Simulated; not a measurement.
## CuF2: single point with r2SCAN+U

CuF2:

```
CELL_PARAMETERS angstrom
2.93669 0.00000 0.00000
-1.46835 2.54325 0.00000
0.00000 0.00000 4.73749
ATOMIC_POSITIONS crystal
Cu 0.00000 0.00000 0.00000
F 0.33333 0.66667 0.25200
F 0.66667 0.33333 0.74800
```

The cell comes from a database or a generator and needn't be the stable form of this composition.

- Program: an electronic-structure code
- Task: single point
- Functional: r2SCAN
- Potentials or basis: built-in PAW
- Cutoff: 500 eV (not typed: the program's choice for these potentials)
- k mesh: 7 × 7 × 4
- Occupations: gaussian, width 0.05 eV
- Spin: collinear spin, ferromagnetic start
- Starting moments: [0.6, 0.0, 0.0] μB
- Hubbard terms: Cu d U = 3 eV
- Hubbard projectors: ortho-atomic (the default)
- Double counting: fll (the default)

```yaml
Pressure: -4.8 GPa
Largest_force: 1.688 eV/Å
Band_gap_on_the_k_mesh: 1.85 eV, indirect (least direct gap 1.97 eV)
Net_moment: 1.00 μB per cell
Absolute_moment: 1.04 μB per cell
Site_moments: Cu +0.82; F +0.09 μB
```

Forces on the atoms (eV/Å):
```
Cu   0.000  0.000  0.000
F    0.749  0.433 -1.449
F   -0.749 -0.433  1.449
```

Stress tensor (GPa, compression positive):
```
 -3.18  -5.64   8.20
 -5.64   3.33   4.74
  8.20   4.74 -14.45
```

Levels at points of the mesh, in eV from the valence-band top:
Spin up:
| k point | band 15 | band 16 | band 17 | band 18 | band 19 | band 20 |
| --- | --- | --- | --- | --- | --- | --- |
| (0.00, 0.00, 0.00) | -1.96 | -1.25 | -0.58 | 4.22 | 10.42 | 14.08 |
| (0.00, 0.00, -0.50) | -2.16 | -1.17 | -0.51 | 5.45 | 8.81 | 17.08 |
Spin down:
```tsv
k point	band 12	band 13	band 14	band 15	band 16	band 17	band 18	band 19	band 20	band 21
(0.00, 0.00, 0.00)	-1.92	-1.92	-1.85	-1.77	-0.07	2.04	4.42	10.53	14.21	19.72
(0.00, 0.00, -0.50)	-2.47	-2.00	-2.00	-1.78	0.00	2.08	5.70	8.90	17.16	18.94
```

Eigenvalues of the final occupation matrices:
```tsv
site	spin	trace	eigenvalues
site 1	1	4.98	0.99 0.99 1.00 1.00 1.00
site 1	2	4.18	0.19 1.00 1.00 1.00 1.00
```

Run time: 74 s on 2 threads of Arm Neoverse V1, on a shared host, peak memory 0.8 GiB.

Caveat: the magnetic or orbital state may not be the lowest; odd divisions of the mesh miss points on the zone boundary, where band edges often lie, so the gap on the mesh can be too wide; a cell with one magnetic atom can't hold antiferromagnetic order, which such compounds often take; the PAW data sets come from PBE, with cores solved anew for the run's functional, which leaves a small shift of forces and pressure; forces of over 1 eV/Å show positions far from the minimum, so gaps and moduli don't describe the material at rest. The state reached can hang on the start; a lower one may exist.
